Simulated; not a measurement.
The system is AgAu.

```xyz
2
Lattice="2.9180 0.0000 0.0000 0.0000 2.9180 0.0000 0.0000 0.0000 4.1895" Properties=species:S:1:pos:R:3 pbc="T T T"
Ag    0.0000    0.0000    0.0000
Au    1.4590    1.4590    2.0948
```

The cell was built by a generator and needn't be a form met in nature.

| Item | Value |
| --- | --- |
| Program | unnamed code |
| Task | relaxation of cell and atoms |
| Functional | r2SCAN |
| Dispersion | D3(BJ) |
| Potentials or basis | built-in PAW |
| Cutoff | 500 eV (not typed: the program's choice for these potentials) |
| k mesh | 9 × 9 × 6 |
| Occupations | fermi-dirac, width 0.05 eV |
| Spin | no spin polarisation |

At the start: volume 17.84 Å³/atom.

Where does the relaxation end?

It ends after 6 steps and the volume is 17.01 Å³/atom (-4.6 %); space group P4/mmm (No. 123, to 0.05 Å).

Step by step:
| step | energy change (eV) | largest force (eV/Å) | volume (Å³) |
| --- | --- | --- | --- |
| 1 | 0.0000 | 0.0000 | 35.67 |
| 2 | -0.0319 | 0.0000 | 34.30 |
| 3 | -0.0331 | 0.0000 | 34.03 |
| 4 | -0.0332 | 0.0000 | 34.02 |
| 5 | -0.0332 | 0.0000 | 34.03 |
| 6 | -0.0324 | 0.0000 | 34.03 |

Final structure:
```cif
data_structure
_symmetry_space_group_name_H-M 'P 1'
_symmetry_Int_Tables_number 1
_cell_length_a 2.8608
_cell_length_b 2.8608
_cell_length_c 4.1576
_cell_angle_alpha 90.000
_cell_angle_beta 90.000
_cell_angle_gamma 90.000
_cell_volume 34.03
loop_
_atom_site_label
_atom_site_type_symbol
_atom_site_fract_x
_atom_site_fract_y
_atom_site_fract_z
_atom_site_occupancy
Ag1 Ag 0.00000 0.00000 0.00000 1
Au1 Au 0.50000 0.50000 0.50000 1
```

Caveat: the plane-wave basis is chosen anew once the cell has moved, so the energies of steps on either side of that aren't comparable; pairwise dispersion overbinds metals, which lowers pressure and volume; the PAW data sets come from PBE, with cores solved anew for the run's functional, which leaves a small shift of forces and pressure; the dispersion damping was fitted for another functional or another form of the correction.

Timing: the r2SCAN+D3(BJ) cell relaxation behind this (2 atoms in its input) needed 14 s (wall time) on 2 threads of Intel Xeon Platinum 8488C (Sapphire Rapids), with a peak memory of 0.52 GiB. Launch command: `dft run input.yaml --threads 2 --pin off --max-ram 5632MiB --backend cpu --events-out ev --progress --plain --runs-dir out`. The host was shared, and the program was a development build.
